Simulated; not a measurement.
Below is a relaxed structure of Cd4SeS3. The cell was found from a structure generator's guess, not taken from experiment.

Computed with DFT PBE, scalar-relativistic, plane waves, PAW. Cutoff 420 eV, Γ-centred mesh, Gaussian smearing, no spin polarisation.

```cif
data_structure
_symmetry_space_group_name_H-M 'P 1'
_symmetry_Int_Tables_number 1
_cell_length_a 5.9920
_cell_length_b 5.9920
_cell_length_c 5.9920
_cell_angle_alpha 90.000
_cell_angle_beta 90.000
_cell_angle_gamma 90.000
_cell_volume 215.13
loop_
_atom_site_label
_atom_site_type_symbol
_atom_site_fract_x
_atom_site_fract_y
_atom_site_fract_z
_atom_site_occupancy
Cd1 Cd 0.24427 0.75573 0.24427 1
Cd2 Cd 0.24427 0.24427 0.75573 1
Cd3 Cd 0.75573 0.75573 0.75573 1
Cd4 Cd 0.75573 0.24427 0.24427 1
Se1 Se 0.50000 0.50000 0.50000 1
S1 S 0.50000 0.00000 0.00000 1
S2 S 0.00000 0.00000 0.50000 1
S3 S 0.00000 0.50000 0.00000 1
```

Energies over the elements count from the elements' standard structures at the same level, with no fitted energy shifts.

Q: Find its symmetry and describe it.

A: P-43m (No. 215), with Se and S ordered on zinc blende sites. Conventional cell: a = 5.992 Å. Cd is surrounded by 3 S at 2.58 Å and 1 Se at 2.65 Å; around Se lie 4 Cd at 2.65 Å; around S lie 4 Cd at 2.58 Å.

Q: How far does it lie from the elements in energy?

A: −0.647 eV/atom. It lies below the elements, which doesn't yet make it stable against other compounds or structures.

Q: Is it a metal?

A: No, the gap on the 6×6×6 mesh is 0.87 eV.

The last run used a 6×6×6 mesh for its 8-atom cell and Gaussian smearing of 0.02 eV. Kohn–Sham gaps at this level usually fall short of measured ones. The reference forms of S and Se are held partly by dispersion forces, which this level lacks. A structure relaxed within its symmetry needn't be a true minimum.

Wall-clock times with 8 atoms in the input, where recorded: PBE single point, 8.5 s; PBE cell relaxation (2 runs), 43 to 71 s each. They ran on one thread of Intel Xeon Platinum 8488C (Sapphire Rapids). Launch command: `dft run input.yaml --threads 1 --pin off --max-ram 2560MiB --backend cpu --events-out ev --progress --plain --runs-dir out`. Each time covers all that its run computed. The hosts were shared, so the times are rough. The program was a development build.
